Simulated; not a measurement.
input.yaml

```yaml
crystal:
  lattice:
    - [3.2269060027, 0.0, 0.0]
    - [-1.6134530014, 2.794582574, 0.0]
    - [0.0, 0.0, 5.0094253455]
  atoms:
    - { symbol: Sc, position: [0.3333333333, 0.6666666667, 0.25] }
    - { symbol: Sc, position: [0.6666666667, 0.3333333333, 0.75] }
hamiltonian:
  xc: lda
  pseudopotentials:
    kind: paw
    paw:
      Sc: "pseudopotentials/Sc.paw"
basis:
  ecutwfc: 420
  fft_grid_basis: typed
kpoints:
  mp_grid: { grid: [7, 7, 4], shift: [0, 0, 0] }
magnetization:
  spin_polarized: false
scf:
  occupations: { method: fermi_dirac, width: 0.1 }
  lower_state_search: "off"
output:
  stress: true
```

Terminal output

```
Warning: the record states the generating functional pbe (its physics header spells it `PBE`), which answers neither for hamiltonian.xc's functional nor for the lda family's — results may be inconsistent (PPs are generated against a specific XC)
Engine: dft, aarch64-unknown-linux-gnu
Pseudopotentials: kind: paw
Pseudopotential: Sc, paw, valence charge 11, recommended cutoff 420 eV (normal) 
Functional definition: SPW92
  exchange = slater_x
  correlation = pw_c
Crystal: 2 atoms, lattice volume = 45.174 Å³
Basis set: ecut = 420 eV, 905 PW (Γ)
Bands: 15, of which v1, the nominal top of the filled ones, is band 11 counted from 1 (10 counted from 0)
Symmetry: 24 space group operations
Space group: P63/mmc (ITA 194), of the structure as read, at distance tolerance 3.6e-5 Å
k-points: 24 of 196
Non-local potential: Sc, projectors of the file, l = 0: 3, l = 1: 2, l = 2: 3, l = 3: 1
PAW form: soft (Blöchl's): semilocal exchange-correlation on the pseudo side does not see the compensation charge
PAW frozen core: Sc, regenerated for the run's functional, and the local potential with it (the file was generated under x = pbe(κ = 0.804, μ = 0.2195149727645171), c = pbe(β = 0.06672455060314922))
PAW one-centre angular grid: Sc, 590 points (default); XC on 64 Gauss nodes
Initial density: superposition of atomic densities (neutral atoms: chi_scale 0, normalization atom), corrected by the library's trained network
Initial wavefunctions: pseudopotential atomic-orbital guess
Functional: x = slater, c = lda
SCF iter   1: F=—  HF=-4178.096093 eV  |F-HF|=—  |Δ(HF+E_count)|=         —  Δρ=4.99e-3  dr2=6.07e-3  ethr=1.77e-3  ⟨swp⟩=3.2  Hψ=1501  notcnv=0
SCF iter   2: F=—  HF=-4178.095209 eV  |F-HF|=—  |Δ(HF+E_count)|=   8.84e-4  Δρ=2.75e-3  dr2=1.93e-3  ethr=2.76e-5  ⟨swp⟩=1.0  Hψ=552  notcnv=0
SCF iter   3: F=—  HF=-4178.095280 eV  |F-HF|=—  |Δ(HF+E_count)|=   7.07e-5  Δρ=3.96e-4  dr2=4.58e-5  ethr=8.78e-6  ⟨swp⟩=1.8  Hψ=408  notcnv=0
SCF iter   4: F=—  HF=-4178.095267 eV  |F-HF|=—  |Δ(HF+E_count)|=   1.26e-5  Δρ=3.32e-5  dr2=4.19e-7  ethr=2.08e-7  ⟨swp⟩=2.2  Hψ=591  notcnv=0
iter 5 did not close the SCF: its close was put off for the readings that it lacked (scf_convergence_deferred on its scf_iter line)
SCF iter   5: F=-4178.095267 eV  HF=-4178.095267 eV  |F-HF|=1.78e-9  |Δ(HF+E_count)|=   6.07e-8  Δρ=6.09e-6  dr2=1.11e-8  ethr=1.90e-9  ⟨swp⟩=2.6  Hψ=663  notcnv=0
SCF iter   6: F=-4178.095267 eV  HF=-4178.095267 eV  |F-HF|=3.18e-11  |Δ(HF+E_count)|=   4.57e-9  Δρ=6.63e-7  dr2=1.64e-10  ethr=5.07e-11  ⟨swp⟩=1.4  Hψ=1103  notcnv=0
SCF 1 converged in 6 iterations: F = -4178.095267 eV  dr2 = 1.64e-10
SCF converged after 6 iterations
Free energy (F): -4178.095267 eV
Harris-Foulkes:  -4178.095267 eV  (|F-HF|=3.18e-11)
Internal energy: -4177.987843 eV  (E = F + TS)
E sigma→0 (E₀):  -4178.041555 eV
Entropy (-TS):   -0.107424 eV (-53.712 meV/atom)
Fermi energy:    10.000509 eV
--- Per-component energies (eV) ---
  E_band       = -312.895694
  E_kinetic    = 522.823802
  E_local      = -1621.323151  (includes V_loc(G=0)·N_el)
  E_nonlocal   = 174.699077
  E_hartree    = 551.517035
  E_xc         = -206.383873
  E_vxc        = -257.293235  (∫ρ·V_xc dr)
  E_paw        = -1820.358118  (= ΣΔE_a)
  E_vpaw       = -234.835715  (= ΣTr[D̂ρ^β])
  E_aug_tail   = 0.000018  (compensation charges beyond the density's cutoff)
  E_ewald      = -1779.572479
  E_core_change = 0.609846  (= ΣΔE_core)
  E_smearing   = -0.107424  (= −TS)
  E_closure    = 0.000000  (closes the sum)
  Σ components = -4178.095267   (vs F -4178.095267, Δ=0.00e0)
--- Stress (GPa, compression-positive) ---
        0.043138       0.000000       0.000000
        0.000000       0.043138       0.000000
        0.000000       0.000000      -0.160256
  P = ⅓ Tr σ = -0.0247 GPa (-0.247 kbar)
```

Command:

```sh
dft run input.yaml --threads 2 --pin off --max-ram 5120MiB --backend cpu --events-out ev --progress --plain --runs-dir out
```

On 2 threads of Arm Neoverse V2 (shared host) this took about 0.48 s of wall time and 0.8 s of CPU time, with 0.28 GiB at the peak.
